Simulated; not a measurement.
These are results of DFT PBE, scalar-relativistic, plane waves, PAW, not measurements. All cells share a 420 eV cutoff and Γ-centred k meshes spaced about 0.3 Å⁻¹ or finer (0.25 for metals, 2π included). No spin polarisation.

Temperature and zero-point effects are left out.

Two relaxed structures of ZnCdSe2:

A.

```
CELL_PARAMETERS angstrom
2.10509 1.21537 6.92396
-2.10509 1.21537 6.92396
0.00000 -2.43074 6.92396
ATOMIC_POSITIONS crystal
Zn 0.99963 0.99963 0.99963
Cd 0.50151 0.50151 0.50151
Se 0.11877 0.11877 0.11877
Se 0.63009 0.63009 0.63009
```

B.

```
CELL_PARAMETERS angstrom
4.19907 0.00000 0.00000
0.00000 4.19907 0.00000
0.00000 0.00000 6.01239
ATOMIC_POSITIONS crystal
Zn 0.00000 0.00000 0.00000
Cd 0.50000 0.50000 0.50000
Se 0.00000 0.50000 0.22700
Se 0.50000 0.00000 0.77300
```

Problem. Which placement of the atoms is lower in energy, and by how much?

Solution. B is lower, by 11 meV/atom. The two share one framework of sites and differ in which element sits where. A has Zn and Cd ordered on zinc blende sites, space group R3m (No. 160), 26.6 Å³/atom and a gap of 0.61 eV on its mesh; B has Zn and Cd ordered on zinc blende sites, space group P-4m2 (No. 115), 26.5 Å³/atom and a gap of 0.70 eV. Counting Se atoms around Cd and Zn (those within 1.25 times the shortest such distance or 1.15 times the sum of covalent radii), A and B both have Zn 4, Cd 4. Both come from trial cells of a structure search.

Kohn–Sham gaps at this level usually fall short of measured ones. With atoms moved at random, B came back. A had no clear such test and can be a saddle point.

Cost: of two of the runs behind this (PBE cell relaxation; inputs of 4 atoms), the shorter needed 36 s of wall time and the longer 65 s, on one thread of Arm Neoverse V2. Launch command: `dft run input.yaml --threads 1 --pin off --max-ram 2560MiB --backend cpu --events-out ev --progress --plain --runs-dir out`. The hosts were shared with other jobs. The program was a development build.
